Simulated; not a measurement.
## Notes on Sr7NiO8

```yaml
crystal:
  lattice:
    - [0.00000, 5.12564, 5.12564]
    - [5.12564, 0.00000, 5.12564]
    - [5.12564, 5.12564, 0.00000]
  atoms:
    - { symbol: Ni, position: [0.00000, 0.00000, 0.00000] }
    - { symbol: Sr, position: [0.00000, 0.00000, 0.50000] }
    - { symbol: Sr, position: [0.00000, 0.50000, 0.00000] }
    - { symbol: Sr, position: [0.00000, 0.50000, 0.50000] }
    - { symbol: Sr, position: [0.50000, 0.00000, 0.00000] }
    - { symbol: Sr, position: [0.50000, 0.00000, 0.50000] }
    - { symbol: Sr, position: [0.50000, 0.50000, 0.00000] }
    - { symbol: Sr, position: [0.50000, 0.50000, 0.50000] }
    - { symbol: O, position: [0.25000, 0.25000, 0.25000] }
    - { symbol: O, position: [0.25000, 0.25000, 0.75000] }
    - { symbol: O, position: [0.25000, 0.75000, 0.25000] }
    - { symbol: O, position: [0.25000, 0.75000, 0.75000] }
    - { symbol: O, position: [0.75000, 0.25000, 0.25000] }
    - { symbol: O, position: [0.75000, 0.25000, 0.75000] }
    - { symbol: O, position: [0.75000, 0.75000, 0.25000] }
    - { symbol: O, position: [0.75000, 0.75000, 0.75000] }
```

Level: r2SCAN, collinear spin; 500 eV; 4×4×4 Γ-centred mesh; fermi-dirac occupations (width 0.1 eV); the program, fixed geometry.

Magnetic state (reached from a saved solution, and it need not be the lowest): Ni1 up.

**Formation energy.** -2.62 eV an atom against the elements' usual phases (free molecules for gases, crystals otherwise, with no correction for O₂ or N₂), so it is bound against them; other compounds may still compete. Relaxing would lower it.
**Forces.** The largest is on O11 (and as large on other atoms): 0.51 eV/Å, components (0.00, -0.51, 0.00). It makes 0° with the line to a nearest neighbour, Ni1 at 2.56 Å, pointing towards it.
**Electronic structure.** The gap is 1.66 eV, indirect or between spins (the least direct gap found is 1.73 eV). A semilocal functional usually gives too small a gap.
**Contacts.** Ni–O at 2.56 Å: least valence density 0.18 e/Å³ and ELF 0.12 there. Sr–O at 2.56 Å: least valence density 0.23 e/Å³ and ELF 0.09 there, a closed-shell (ionic or weak) contact. These are pseudo-fields; inside the PAW spheres they differ from the all-electron ones.

Origin: a cell with a point defect, so it need not be a known compound. Caveats: gaps of Fe, Co and Ni magnets come out low on these datasets.

Timing: the run behind this (16 atoms in its input) needed 45 s (wall time) on 2 threads (processor not recorded). The program was a development build.
